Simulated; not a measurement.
**Kick test of a cell of Mo2H3**

It was reached by relaxing an invented guess, and it needn't be the stable form of this composition.

All numbers below come from DFT PBE, scalar-relativistic, plane waves, PAW. Cutoff 420 eV; k points 12×12×8 on the computed 5-atom cell (Γ-centred); Gaussian smearing, width 0.10 eV; no spin polarisation.

The cell below (5 atoms, space group P-3m1 (No. 164)) is relaxed within its symmetry.

```
CELL_PARAMETERS angstrom
3.02510 0.00000 0.00000
-1.51255 2.61981 0.00000
0.00000 0.00000 4.91700
ATOMIC_POSITIONS crystal
H 0.66667 0.33333 0.38114
H 0.33333 0.66667 0.61886
H 0.00000 0.00000 0.00000
Mo 0.66667 0.33333 0.77471
Mo 0.33333 0.66667 0.22529
```

For the test a repeat of it with 10 atoms (edges 3.03, 4.92, 5.24 Å) was strained at random (σ = 1.5 % a component), the atoms were moved at random (σ = 0.05 Å), and all was relaxed again on a coarse 8×4×4 mesh (in the run’s order of axes) with 0.20 eV smearing, with no symmetry imposed.

**Question.** What happens?

**Answer.** It returns, within 1 meV/atom of the unmoved cell on that mesh and with the same symmetry when read at 0.1 Å. So it is stable against the distortions that fit this cell and that this random move excites. Modes that don't fit the cell aren't tested.

Wall times, where recorded: PBE single point (10 atoms), 12 s; PBE cell relaxation (2 runs, 5 to 10 atoms), 67 s to 2 min each. They ran on one thread of Intel Xeon Platinum 8259CL (Skylake/Cascade Lake). This isn't a like-for-like benchmark. The hosts were shared with other jobs. The program was a development build.
